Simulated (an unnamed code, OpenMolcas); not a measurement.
# A small benchmark: dipole moment

9 molecules; the dipole moment in D, computed less measured. Shapes, held fixed at every level: PBE0-D4/def2-TZVP. No vibrational averaging. Dipoles are compared by magnitude; molecules under 1 D, whose direction can flip, are left out. Programs: OpenMolcas 26.06. Measured values: NIST CCCBDB.

Levels: A = HF/3-21G; B = M06-L/6-311+G**; C = TPSS/6-311+G**; D = BHLYP/6-311+G**.

```
                        molecule  measured      A      B      C      D
    PF3 (phosphorus trifluoride)      1.03  +1.14  +0.29  +0.15  +0.52
              CHCl3 (chloroform)      1.01  +0.59  +0.11  +0.15  +0.22
  SiH2Cl2 (dichlorosilane (DCS))      1.13  +1.65  +0.33  +0.36  +0.56
       SO2F2 (sulfuryl fluoride)      1.12  -0.06  -0.25  -0.21  -0.14
C2H2Cl2 (cis-1,2-Dichloroethene)      1.90  +0.78  -0.17  -0.08  +0.11
           C3H3N (acrylonitrile)      3.87  +0.19  +0.09  +0.09  +0.31
     C2H4F2 (1,1-difluoroethane)      2.27  +0.32  +0.02  +0.05  +0.27
           C2H5Cl (chloroethane)      2.05  +0.61  +0.08  +0.12  +0.21
          C3H4O (cyclopropanone)      2.67  +0.32  +0.20  +0.23  +0.55
```

Problem. Which level does best on this set, which worst, and which err to one side?

Solution. 
```csv
level,kind,mean error,mean absolute error,worst case
HF/3-21G,Hartree–Fock,+0.616,0.629,SiH2Cl2
M06-L/6-311+G**,meta-GGA,+0.078,0.171,SiH2Cl2
TPSS/6-311+G**,meta-GGA,+0.096,0.160,SiH2Cl2
BHLYP/6-311+G**,global hybrid,+0.290,0.321,SiH2Cl2
```

On this set TPSS/6-311+G** has the smallest mean absolute error and HF/3-21G the largest. HF/3-21G is too high in 8 of 9; M06-L/6-311+G** is too high in 7 of 9; TPSS/6-311+G** is too high in 7 of 9; BHLYP/6-311+G** is too high in 8 of 9. The levels differ in basis as well as in method. The smallest two are near a tie. The set is small.

The clearest functional effect is that BHLYP gives a larger dipole than either meta-GGA for every molecule. Its large share of exact exchange counters the excessive delocalisation of semilocal functionals and keeps more charge on the electronegative atoms, but here it overshoots in most cases.

The largest HF/3-21G errors, for SiH2Cl2 and PF3, probably combine Hartree–Fock's tendency to make polar bonds too ionic with the lack of d functions on the second-row atoms, which leaves the density around Si, P and Cl too stiff to polarise back. SO2F2 breaks this pattern with an error of only -0.06. Its moment is a difference between opposing S–O and S–F contributions, so the agreement is probably cancellation rather than a good density.

SiH2Cl2 is the worst case at every level, which suggests that part of its error is shared, perhaps through the geometry or the reference value, and it shouldn't be charged wholly to any one functional.

Time and hardware: timed runs behind this, on various AMD EPYC, Arm Neoverse and Intel Xeon processors (where recorded). Of these: PBE0-D4/def2-TZVP vibrational analysis in the unnamed code (6 runs, 4 to 8 atoms), 10 to 87 s each on 2 to 4 threads. Some hosts were shared, so the times are rough. One program was a development build of the unnamed code.
